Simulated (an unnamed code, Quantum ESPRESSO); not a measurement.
# Gate doping of blue phosphorene, 2 layers, AB stacking, part 2 of 8

Wanted: induced charge and band edges of blue phosphorene, 2 layers, AB stacking beside a charged plate.

Quantum ESPRESSO 7.5; plane-wave DFT, LDA, GBRV ultrasoft pseudopotentials; geometry by the unnamed code with PAW datasets.

So far: The structure; Geometry from the unnamed code.

**3. Ground state: neutral sheet, no gate**

The neutral sheet is the reference for densities and bands.

Level of this step: plane-wave DFT, LDA, GBRV ultrasoft pseudopotentials (Quantum ESPRESSO 7.5).

Contents of g0.in:

```
&control
  prefix = 'g0'
  outdir = './out'
  pseudo_dir = './pseudo'
  calculation = 'scf'
  tprnfor = .true.
  tefield = .true.
  dipfield = .true.
/
&system
  ibrav = 0
  nat = 4
  ntyp = 1
  ecutwfc = 40
  ecutrho = 200
  occupations = 'smearing'
  smearing = 'fd'
  degauss = 0.004
  edir = 3
  emaxpos = 0.196783
  eopreg = 0.01
  eamp = 0.0
  nbnd = 16
/
&electrons
  conv_thr = 1e-07
  mixing_beta = 0.4
  electron_maxstep = 120
  mixing_mode = 'local-TF'
/
ATOMIC_SPECIES
  P   30.9738  p_lda_v1.5.uspp.F.UPF
CELL_PARAMETERS angstrom
  3.25734641198317 0.00000000000000 -0.00000000000000
  -1.62867320599159 2.82094474170352 0.00000000000000
  -0.00000000000000 0.00000000000000 27.78000000000000
ATOMIC_POSITIONS crystal
  P   0.666666666667 0.333333333333 0.395300604850
  P   0.333333333333 0.666666666667 0.440039868693
  P   -0.000000000000 -0.000000000000 0.559960130806
  P   0.666666666667 0.333333333333 0.604699395651
K_POINTS automatic
  12 12 1 0 0 0
```

Launch:

```sh
OMP_NUM_THREADS=1 mpirun -n 4 pw.x -nk 4 -in g0.in > g0.out
```

Log:

```text
Program PWSCF v.7.5 starts
[citation notice left out]

     Parallel version (MPI & OpenMP), running on       4 processor cores
     Number of MPI processes:                 4
     Threads/MPI process:                     1

     MPI processes distributed on     1 nodes
[...]
Current dimensions of program PWSCF are:
     Max number of different atomic species (ntypx) = 10
     Max number of k-points (npk) =  40000
     Max angular momentum in pseudopotentials (lmaxx) =  4
     Presently no symmetry can be used with electric field

     K-points division:     npool     =       4
     Subspace diagonalization in iterative solution of the eigenvalue problem:
     a serial algorithm will be used

     G-vector sticks info
     --------------------
     sticks:   dense  smooth     PW     G-vecs:    dense   smooth      PW
     Sum         511     421    139                82119    59071   11469

     Using Slab Decomposition

     bravais-lattice index     =            0
     lattice parameter (alat)  =       6.1555  a.u.
     unit-cell volume          =    1722.6116 (a.u.)^3
     number of atoms/cell      =            4
     number of atomic types    =            1
     number of electrons       =        20.00
     number of Kohn-Sham states=           16
     kinetic-energy cutoff     =      40.0000  Ry
     charge density cutoff     =     200.0000  Ry
     scf convergence threshold =      1.0E-07
     mixing beta               =       0.4000
     number of iterations used =            8  local-TF  mixing
     Exchange-correlation=  SLA  PZ   NOGX NOGC
                           (   1   1   0   0   0   0   0)

     celldm(1)=   6.155493  celldm(2)=   0.000000  celldm(3)=   0.000000
     celldm(4)=   0.000000  celldm(5)=   0.000000  celldm(6)=   0.000000

     crystal axes: (cart. coord. in units of alat)
               a(1) = (   1.000000   0.000000  -0.000000 )
               a(2) = (  -0.500000   0.866025   0.000000 )
               a(3) = (  -0.000000   0.000000   8.528414 )

     reciprocal axes: (cart. coord. in units 2 pi/alat)
               b(1) = (  1.000000  0.577350  0.000000 )
               b(2) = ( -0.000000  1.154701 -0.000000 )
               b(3) = (  0.000000  0.000000  0.117255 )

     PseudoPot. # 1 for P  read from file:
     ./pseudo/p_lda_v1.5.uspp.F.UPF
     Pseudo is Ultrasoft + core correction, Zval =  5.0
     Generated by new atomic code, or converted to UPF format
     Using radial grid of  903 points,  6 beta functions with:
                l(1) =   0
                l(2) =   0
                l(3) =   1
                l(4) =   1
                l(5) =   2
                l(6) =   2
     Q(r) pseudized with  8 coefficients,  rinner =    1.300   1.300   1.300
                                                       1.300   1.300

     atomic species   valence    mass     pseudopotential
     P                 5.00    30.97380     P ( 1.00)

     No symmetry found

   Cartesian axes

     site n.     atom                  positions (alat units)
         1        P      tau(   1) = (   0.5000000   0.2886751   3.3712874  )
         2        P      tau(   2) = (  -0.0000000   0.5773503   3.7528423  )
         3        P      tau(   3) = (   0.0000000   0.0000000   4.7755720  )
         4        P      tau(   4) = (   0.5000000   0.2886751   5.1571270  )

     number of k points=    74  Fermi-Dirac smearing, width (Ry)=  0.0040
                       cart. coord. in units 2pi/alat
        k(    1) = (   0.0000000   0.0000000   0.0000000), wk =   0.0138889
        k(    2) = (   0.0000000   0.0962250   0.0000000), wk =   0.0277778
        k(    3) = (   0.0000000   0.1924501   0.0000000), wk =   0.0277778
        k(    4) = (   0.0000000   0.2886751   0.0000000), wk =   0.0277778
        k(    5) = (   0.0000000   0.3849002   0.0000000), wk =   0.0277778
        k(    6) = (   0.0000000   0.4811252   0.0000000), wk =   0.0277778
        k(    7) = (   0.0000000  -0.5773503   0.0000000), wk =   0.0138889
        k(    8) = (   0.0833333   0.0481125   0.0000000), wk =   0.0277778
        k(    9) = (   0.0833333   0.1443376   0.0000000), wk =   0.0277778
        k(   10) = (   0.0833333   0.2405626   0.0000000), wk =   0.0277778
[...]
k(   74) = (  -0.5000000  -0.8660254   0.0000000), wk =   0.0138889

     Dense  grid:    82119 G-vectors     FFT dimensions: (  27,  27, 240)

     Smooth grid:    59071 G-vectors     FFT dimensions: (  25,  25, 216)

     Initial potential from superposition of free atoms

     starting charge      19.9994, renormalised to      20.0000

     negative rho (up, down):  1.397E-04 0.000E+00

     Adding external electric field

     Computed dipole along edir(3) :
        Dipole               -0.0000 Ry au,         -0.0000 Debye
        Dipole field         -0.0000 Ry au,

        Potential amp.        0.0000 Ry
        Total length         51.9716 bohr

     Starting wfcs are   16 randomized atomic wfcs

     Self-consistent Calculation

     iteration #  1     ecut=    40.00 Ry     beta= 0.40
     Davidson diagonalization with overlap
     ethr =  1.00E-02,  avg # of iterations =  3.4

     Threshold (ethr) on eigenvalues was too large:
     Diagonalizing with lowered threshold

     Davidson diagonalization with overlap
     ethr =  2.97E-04,  avg # of iterations =  3.1

     negative rho (up, down):  6.510E-05 0.000E+00

     Adding external electric field

     Computed dipole along edir(3) :
        Dipole               -0.0106 Ry au,         -0.0269 Debye
        Dipole field         -0.0001 Ry au,

        Potential amp.        0.0080 Ry
        Total length         51.9716 bohr

     total energy              =     -62.22223309 Ry
     estimated scf accuracy    <       0.06160128 Ry

     iteration #  2     ecut=    40.00 Ry     beta= 0.40
[...]
negative rho (up, down):  1.094E-05 0.000E+00

[...]
Dipole               -0.0452 Ry au,         -0.1148 Debye
[...]
total energy              =     -62.21142772 Ry
     estimated scf accuracy    <       0.03133853 Ry

     iteration #  3     ecut=    40.00 Ry     beta= 0.40
[...]
negative rho (up, down):  4.849E-07 0.000E+00

[...]
Dipole               -0.0668 Ry au,         -0.1698 Debye
[...]
total energy              =     -62.21395051 Ry
     estimated scf accuracy    <       0.00059549 Ry

     iteration #  5     ecut=    40.00 Ry     beta= 0.40
[...]
negative rho (up, down):  8.332E-08 0.000E+00

[...]
Dipole               -0.0766 Ry au,         -0.1946 Debye
[...]
total energy              =     -62.21395666 Ry
     estimated scf accuracy    <       0.00043562 Ry

     iteration #  6     ecut=    40.00 Ry     beta= 0.40
[...]
negative rho (up, down):  9.422E-05 0.000E+00

[...]
Dipole               -0.0585 Ry au,         -0.1487 Debye
[...]
total energy              =     -62.21392303 Ry
     estimated scf accuracy    <       0.00031121 Ry

     iteration #  7     ecut=    40.00 Ry     beta= 0.40
[...]
negative rho (up, down):  3.865E-05 0.000E+00

[...]
Dipole               -0.0401 Ry au,         -0.1018 Debye
[...]
total energy              =     -62.21394517 Ry
     estimated scf accuracy    <       0.00009901 Ry

     iteration #  8     ecut=    40.00 Ry     beta= 0.40
[...]
negative rho (up, down):  1.629E-05 0.000E+00

[...]
Dipole               -0.0277 Ry au,         -0.0703 Debye
[...]
total energy              =     -62.21398117 Ry
     estimated scf accuracy    <       0.00005447 Ry

     iteration #  9     ecut=    40.00 Ry     beta= 0.40
[...]
negative rho (up, down):  4.029E-05 0.000E+00

[...]
Dipole               -0.0202 Ry au,         -0.0515 Debye
[...]
total energy              =     -62.21398292 Ry
     estimated scf accuracy    <       0.00003345 Ry

     iteration # 10     ecut=    40.00 Ry     beta= 0.40
[...]
negative rho (up, down):  4.238E-05 0.000E+00

[...]
Dipole               -0.0180 Ry au,         -0.0457 Debye
[...]
total energy              =     -62.21398535 Ry
     estimated scf accuracy    <       0.00002044 Ry

     iteration # 11     ecut=    40.00 Ry     beta= 0.40
[...]
negative rho (up, down):  2.483E-04 0.000E+00

[...]
Dipole               -0.0099 Ry au,         -0.0251 Debye
[...]
total energy              =     -62.21398371 Ry
     estimated scf accuracy    <       0.00001526 Ry

     iteration # 12     ecut=    40.00 Ry     beta= 0.40
[...]
negative rho (up, down):  3.666E-04 0.000E+00

[...]
Dipole               -0.0021 Ry au,         -0.0055 Debye
[...]
total energy              =     -62.21398460 Ry
     estimated scf accuracy    <       0.00000773 Ry

     iteration # 13     ecut=    40.00 Ry     beta= 0.40
[...]
negative rho (up, down):  3.468E-04 0.000E+00

[...]
Dipole               -0.0006 Ry au,         -0.0016 Debye
[...]
total energy              =     -62.21398549 Ry
     estimated scf accuracy    <       0.00000250 Ry

     iteration # 14     ecut=    40.00 Ry     beta= 0.40
[...]
negative rho (up, down):  3.231E-04 0.000E+00

[...]
Dipole               -0.0004 Ry au,         -0.0011 Debye
[...]
total energy              =     -62.21398593 Ry
     estimated scf accuracy    <       0.00000041 Ry

     iteration # 15     ecut=    40.00 Ry     beta= 0.40
[...]
negative rho (up, down):  3.182E-04 0.000E+00

[...]
Dipole                0.0004 Ry au,          0.0009 Debye
[...]
End of self-consistent calculation

          k = 0.0000 0.0000 0.0000 (  7389 PWs)   bands (ev):

   -16.9298 -16.8566  -9.5446  -8.8374  -3.8620  -2.7458  -2.7458  -2.7422
    -2.7422  -2.2800   1.1176   1.2071   1.2071   1.2161   1.3047   1.3047

          k = 0.0000 0.0962 0.0000 (  7347 PWs)   bands (ev):

   -16.8160 -16.7431  -9.4576  -8.7628  -3.8211  -3.6524  -3.6134  -3.0116
    -2.9879  -2.2235   0.8796   0.9788   1.5276   1.6317   1.9950   2.0864

          k = 0.0000 0.1925 0.0000 (  7347 PWs)   bands (ev):

   -16.4766 -16.4047  -9.2289  -8.5904  -5.3322  -5.2448  -3.5672  -3.5412
    -3.5309  -2.1329   0.2077   0.2693   2.1526   2.2950   2.9162   3.0926

          k = 0.0000 0.2887 0.0000 (  7339 PWs)   bands (ev):

   -15.9197 -15.8498  -9.0770  -8.6620  -6.7910  -6.4951  -4.1340  -4.0918
    -3.2666  -2.2099  -0.5015  -0.3650   2.0177   2.5415   2.5960   2.7795

          k = 0.0000 0.3849 0.0000 (  7359 PWs)   bands (ev):

   -15.1662 -15.1006  -9.7704  -9.6415  -7.1215  -6.5587  -4.5845  -4.5395
    -3.2903  -2.6725  -1.0225  -0.5546   0.9703   1.7903   2.5817   2.9124

          k = 0.0000 0.4811 0.0000 (  7374 PWs)   bands (ev):

   -14.2893 -14.2359 -11.0125 -10.9239  -6.5357  -6.0323  -4.8681  -4.8217
    -3.9524  -3.3172  -0.9961  -0.6039   0.3326   1.4178   2.5026   2.8822

[...]
the Fermi energy is    -1.5455 ev

!    total energy              =     -62.21398606 Ry
     estimated scf accuracy    <       0.00000010 Ry
     smearing contrib. (-TS)   =      -0.00000083 Ry
     internal energy E=F+TS    =     -62.21398523 Ry

     The total energy is F=E-TS. E is the sum of the following terms:
     one-electron contribution =    -647.09896843 Ry
     hartree contribution      =     326.96455348 Ry
     xc contribution           =     -23.57125507 Ry
     ewald contribution        =     281.49168479 Ry
     electric field correction =       0.00000000 Ry

     convergence has been achieved in  15 iterations

     negative rho (up, down):  3.182E-04 0.000E+00

     Forces acting on atoms (cartesian axes, Ry/au):

     atom    1 type  1   force =    -0.00000017   -0.00000011    0.00731624
     atom    2 type  1   force =     0.00000025    0.00000005   -0.00752424
     atom    3 type  1   force =    -0.00000011    0.00000014    0.00754588
     atom    4 type  1   force =     0.00000003   -0.00000008   -0.00733788

     Total force =     0.014864     Total SCF correction =     0.000505

[...]
=------------------------------------------------------------------------------=
   JOB DONE.
=------------------------------------------------------------------------------=
[key lines of the parts left out:]
Dipole field          0.0000 Ry au,
```

Read from the output:

| Quantity | Value |
| --- | --- |
| free energy | -846.4644 eV |
| Fermi energy | -1.546 eV |
| dipole along the normal | 1.87e-4 e·Å |
| valence top, on the run's zero | -2.111 eV |
| conduction bottom, on the run's zero | -1.022 eV |
| gap by band count | 1.089 eV |

The run needed 15 iterations to bring the estimated error under 1e-07 Ry.

**4. Valence density**

The density shows how far the electrons spill into the vacuum.

Contents of g0.rho.in:

```
&inputpp
  prefix = 'g0'
  outdir = './out'
  filplot = 'g0.rho.dat'
  plot_num = 0
/
```

Launch:

```sh
OMP_NUM_THREADS=1 mpirun -n 4 pp.x -in g0.rho.in > g0.rho.out
```

Log:

```text
[banner, memory and clock lines left out]
Program POST-PROC v.7.5 starts

          URL

     ./out/g0.save/

     IMPORTANT: XC functional enforced from input :
     Exchange-correlation= PZ
                           (   1   1   0   0   0   0   0)
     Any further DFT definition will be discarded
     Please, verify this is what you really want

     negative rho (up, down):  3.182E-04 0.000E+00

     Adding external electric field

     Computed dipole along edir(3) :
        Dipole                0.0004 Ry au,          0.0009 Debye
        Dipole field          0.0000 Ry au,

        Potential amp.       -0.0003 Ry
        Total length         51.9716 bohr

     Calling punch_plot, plot_num =   0
     Writing data to file  g0.rho.dat
     Message from routine chdens:
     namelist plot not found or invalid, exiting
```

Read from the output:

```
electrons by integration : 20.00 e
```

Mean over planes. The valence density, planar mean by z:

```
z (Å)  valence density, planar mean (e/Å³)
    7                               3.0e-5
    8                               4.7e-4
    9                              0.00805
   10                                0.121
   11                                0.355
   12                                0.388
   13                                0.187
   14                               0.0417
   15                                0.250
   16                                0.442
   17                                0.302
   18                               0.0703
   19                              0.00429
   20                               2.6e-4
   21                               1.6e-5
```

Valence density in the ca plane at fractional y = 0.333, with atoms of P within 0.2 Å of it. It is the smooth field of the valence electrons, not physical close to the nuclei.

Ten steps, logarithmic in the rise over the least value, from '0' (0.0 e/Å³) to '9' (1.1 e/Å³), each cell a mean:
```
00000000013578888876432235678888864210000000
00000000024688888865322234568888886310000000
00000000124688998864321223568899886320000000
00000000024688888865432234578888875310000000
00000000013467888776533345678888764210000000
00000000012345677777643346777776543100000000
00000000001234567777643356777765432100000000
00000000012356777777543346777776643110000000
```
Columns run along c (16.0 Å, from fractional 0.21 to 0.78 of the cell), rows up along a (3.3 Å). Atoms in or near the plane, at fractional coordinates: P at (0.40, 0.67), P at (0.60, 0.67).

**5. Electrostatic potential**

The neutral sheet's potential is written as the reference.

Contents of g0.pot.in:

```
&inputpp
  prefix = 'g0'
  outdir = './out'
  filplot = 'g0.pot.dat'
  plot_num = 11
/
```

Launch:

```sh
OMP_NUM_THREADS=1 mpirun -n 4 pp.x -in g0.pot.in > g0.pot.out
```

[end of part 2 of 8]

[Logs are printed without paths, hosts, clocks, repeated set-up lines and the standing remarks that a program may print on its own settings, such as how far it seeks lower states.]

[Hosts, paths, dates, database ids (printed as entryN), source tags and the programs' standing remarks are cut or masked in the printed files.]

[Maps of the electrostatic potential energy from the unnamed code leave out the sawtooth potential of an applied field or a dipole correction, so their vacuum need not be flat; planar profiles and work functions include it.]
